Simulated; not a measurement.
## Co, diamond: geometry optimisation

Computed with an electronic-structure code, DFT, PBEsol, plane waves (420 eV) with PAW, scalar-relativistic. (PAW data from PBE, frozen cores regenerated.)

k-point mesh 11×11×11, Fermi-Dirac smearing 0.1 eV, no spin polarisation. Cell and atoms relax.

Starting structure:

```yaml
crystal:
  lattice:
    - [0.0, 2.4634331982, 2.4634331982]
    - [2.4634331982, 0.0, 2.4634331982]
    - [2.4634331982, 2.4634331982, 0.0]
  atoms:
    - { symbol: Co, position: [0.125, 0.125, 0.125] }
    - { symbol: Co, position: [0.875, 0.875, 0.875] }
hamiltonian:
  xc: pbesol
  pseudopotentials:
    kind: paw
    paw:
      Co: "pseudopotentials/Co.paw"
basis:
  ecutwfc: 420
  fft_grid_basis: typed
kpoints:
  mp_grid: { grid: [11, 11, 11], shift: [0, 0, 0] }
magnetization:
  spin_polarized: false
scf:
  occupations: { method: fermi_dirac, width: 0.1 }
relax:
  max_steps: 60
  f_tol: 0.01
  cell: {}
```

Problem. The pressure at the start is -6.5 GPa. By how much does the volume change?

Solution. From 14.95 to 14.25 Å³ per atom, -4.7 %. The final cell has a = 4.849 Å.

Problem. How much energy does the relaxation gain?

Solution. 14.9 meV per atom.

Spin polarisation is off here; a magnetic state may lie lower.

Time and hardware: the PBEsol relaxation behind this (2 atoms in its input) took 4 s on 2 threads of Arm Neoverse V2. The host was shared with other jobs. The program was a development build.
